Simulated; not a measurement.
input.yaml

```yaml
crystal:
  lattice:
    - [0.0, 2.188625475, 2.188625475]
    - [2.188625475, 0.0, 2.188625475]
    - [2.188625475, 2.188625475, 0.0]
  atoms:
    - { symbol: Cd, position: [0.0, 0.0, 0.0] }
hamiltonian:
  xc: pbesol
  pseudopotentials:
    kind: paw
    paw:
      Cd: "pseudopotentials/Cd.paw"
basis:
  ecutwfc: 420
  fft_grid_basis: typed
kpoints:
  mp_grid: { grid: [20, 20, 20], shift: [0, 0, 0] }
magnetization:
  spin_polarized: false
scf:
  occupations: { method: fermi_dirac, width: 0.1 }
```

and its output:

```
Warning: the record states the generating functional pbe (its physics header spells it `PBE`), which answers neither for hamiltonian.xc's functional nor for the pbesol family's — results may be inconsistent (PPs are generated against a specific XC)
Engine: dft, aarch64-unknown-linux-gnu
Pseudopotentials: kind: paw
Pseudopotential: Cd, paw, valence charge 20, recommended cutoff 420 eV (normal) 
Functional definition: PBEsol
  exchange = pbesol_x
  correlation = pbesol_c
Crystal: 1 atoms, lattice volume = 20.967 Å³
Basis set: ecut = 420 eV, 411 PW (Γ)
Bands: 14, of which v1, the nominal top of the filled ones, is band 10 counted from 1 (9 counted from 0)
Symmetry: 48 space group operations
Space group: Fm-3m (ITA 225), of the structure as read, at distance tolerance 2.8e-5 Å
k-points: 256 of 8000
Non-local potential: Cd, projectors of the file, l = 0: 3, l = 1: 2, l = 2: 2, l = 3: 1
PAW form: soft (Blöchl's): semilocal exchange-correlation on the pseudo side does not see the compensation charge
PAW frozen core: Cd, regenerated for the run's functional, and the local potential with it (the file was generated under x = pbe(κ = 0.804, μ = 0.2195149727645171), c = pbe(β = 0.06672455060314922))
PAW one-centre angular grid: Cd, 590 points (default); XC on 64 Gauss nodes
Initial density: superposition of atomic densities (neutral atoms: chi_scale 0, normalization atom), corrected by the library's trained network
Initial wavefunctions: pseudopotential atomic-orbital guess
Functional: x = pbesol(κ = 0.804, μ = 0.12345679012345678), c = pbesol(β = 0.046)
SCF iter   1: F=—  HF=-8184.055615 eV  |F-HF|=—  |Δ(HF+E_count)|=         —  Δρ=5.89e-3  dr2=5.97e-3  ethr=1.77e-3  ⟨swp⟩=5.0  Hψ=18050  notcnv=0
SCF iter   2: F=—  HF=-8184.053831 eV  |F-HF|=—  |Δ(HF+E_count)|=   1.78e-3  Δρ=1.71e-3  dr2=6.10e-4  ethr=2.99e-5  ⟨swp⟩=2.2  Hψ=7411  notcnv=0
SCF iter   3: F=—  HF=-8184.053616 eV  |F-HF|=—  |Δ(HF+E_count)|=   2.15e-4  Δρ=4.57e-4  dr2=1.26e-5  ethr=3.05e-6  ⟨swp⟩=2.0  Hψ=4889  notcnv=0
SCF iter   4: F=—  HF=-8184.053614 eV  |F-HF|=—  |Δ(HF+E_count)|=   2.10e-6  Δρ=5.81e-5  dr2=2.59e-7  ethr=6.31e-8  ⟨swp⟩=2.0  Hψ=5704  notcnv=0
iter 5 did not close the SCF: its close was put off for the readings that it lacked (scf_convergence_deferred on its scf_iter line)
SCF iter   5: F=-8184.053614 eV  HF=-8184.053614 eV  |F-HF|=1.60e-10  |Δ(HF+E_count)|=   1.49e-7  Δρ=2.63e-6  dr2=2.65e-10  ethr=1.30e-9  ⟨swp⟩=2.0  Hψ=5643  notcnv=0
SCF iter   6: F=-8184.053614 eV  HF=-8184.053614 eV  |F-HF|=1.82e-11  |Δ(HF+E_count)|=  1.24e-10  Δρ=4.26e-7  dr2=2.45e-11  ethr=1.33e-12  ⟨swp⟩=1.0  Hψ=10780  notcnv=0
SCF 1 converged in 6 iterations: F = -8184.053614 eV  dr2 = 2.45e-11
SCF converged after 6 iterations
Free energy (F): -8184.053614 eV
Harris-Foulkes:  -8184.053614 eV  (|F-HF|=1.82e-11)
Internal energy: -8184.043201 eV  (E = F + TS)
E sigma→0 (E₀):  -8184.048408 eV
Entropy (-TS):   -0.010414 eV (-10.414 meV/atom)
Fermi energy:    15.008868 eV
--- Per-component energies (eV) ---
  E_band       = -385.631693
  E_kinetic    = 505.032708
  E_local      = -2872.623622  (includes V_loc(G=0)·N_el)
  E_nonlocal   = 35.201007
  E_hartree    = 1353.106526
  E_xc         = -175.988568
  E_vxc        = -221.751261  (∫ρ·V_xc dr)
  E_paw        = -4012.590333  (= ΣΔE_a)
  E_vpaw       = -537.703932  (= ΣTr[D̂ρ^β])
  E_aug_tail   = 0.000011  (compensation charges beyond the density's cutoff)
  E_ewald      = -3016.522890
  E_core_change = 0.341960  (= ΣΔE_core)
  E_smearing   = -0.010414  (= −TS)
  E_closure    = 0.000000  (closes the sum)
  Σ components = -8184.053614   (vs F -8184.053614, Δ=0.00e0)
```

The run behind this took 1.9 s (wall time) on 2 threads (processor not recorded). The program was a development build.
